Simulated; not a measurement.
Relaxed bulk LaP, space group Fm-3m (No. 225):

```
La P
1.0
     0.00000    2.98935    2.98935
     2.98935    0.00000    2.98935
     2.98935    2.98935    0.00000
La P
1 1
Direct
  0.50000 0.50000 0.50000
  0.00000 0.00000 0.00000
```

Miller indices refer to the conventional cell of Fm-3m (No. 225), a = 5.979 Å, b = 5.979 Å, c = 5.979 Å, α = 90.00°, β = 90.00°, γ = 90.00°.

The (111) slab of 6 planes, 8.6 Å thick with 15 Å of vacuum as cut; outer planes P (top) and La (bottom).

Theory: DFT PBEsol, scalar-relativistic, plane waves, PAW. Settings: cutoff 420 eV, Γ-centred mesh 9×9×1 on the computed 6-atom cell, Gaussian smearing of 0.10 eV; no spin polarisation. The cell repeats along c with a dipole correction in the vacuum.

The work function is left out: read from the slab's Fermi level and from the bulk's it differs by over 0.3 eV, so the slab is too thin for it. The slab's inner planes relax by over 3 % too, so it holds no bulk-like region.

Results for the relaxed slab:

- Surface energy (mean of both faces): 2.33 J/m²
- Dipole of the slab along +c, per cell: -0.25 e·Å

Relaxation lowers the energy by 0.190 J/m² a face; the largest move is 0.321 Å.

```json
{"plane (bottom to top)": "1", "atoms": "La", "spacing to next, bulk (Å)": "1.726", "relaxed (Å)": "1.388", "change (%)": "-19.6"}
{"plane (bottom to top)": "2", "atoms": "P", "spacing to next, bulk (Å)": "1.726", "relaxed (Å)": "1.929", "change (%)": "+11.8"}
{"plane (bottom to top)": "3", "atoms": "La", "spacing to next, bulk (Å)": "1.726", "relaxed (Å)": "1.493", "change (%)": "-13.5"}
{"plane (bottom to top)": "4", "atoms": "P", "spacing to next, bulk (Å)": "1.726", "relaxed (Å)": "1.886", "change (%)": "+9.2"}
{"plane (bottom to top)": "5", "atoms": "La", "spacing to next, bulk (Å)": "1.726", "relaxed (Å)": "1.339", "change (%)": "-22.4"}
{"plane (bottom to top)": "6", "atoms": "P", "spacing to next, bulk (Å)": "", "relaxed (Å)": "", "change (%)": ""}
```

With no bulk-like middle, the error of these values can't be bounded.

Spin-orbit coupling is left out, which matters for the bands of heavy elements. The electron density reaches far into the vacuum, where a semilocal potential decays too fast, so work functions are less certain.

Worked out: the slab's 6 atoms lie 4.498 eV above the same atoms in the bulk. Shared over two faces of 15.48 Å² this is 145.3 meV/Å², and 1 eV/Å² is 16.02 J/m², which gives 2.33 J/m². The cut crosses 3 bonds a cell (neighbours within 10 % of the shortest distances), so each costs 1.50 eV on this count. The top two spacings change in opposite senses (-22.4 and +9.2 %). The faces differ by 2.90 eV because the slab carries a dipole: a dipole layer of p per area A shifts the vacuum level by e·p/(ε0·A) = 180.95 V·Å × 0.2481 e·Å / 15.48 Å² = 2.90 eV.

Wall times, where recorded: PBEsol single point (2 runs, 2 to 6 atoms), 4.6 to 13 s each; PBEsol cell relaxation (2 atoms), 9.5 s; PBEsol relaxation (6 atoms), 56 s. They ran on 2 threads of Arm Neoverse V1. Launch command: `dft run input.yaml --threads 2 --pin off --max-ram 5632MiB --backend cpu --events-out ev --progress --plain --runs-dir out`. This isn't a like-for-like benchmark. The hosts were shared, so the times are rough. The program was a development build.
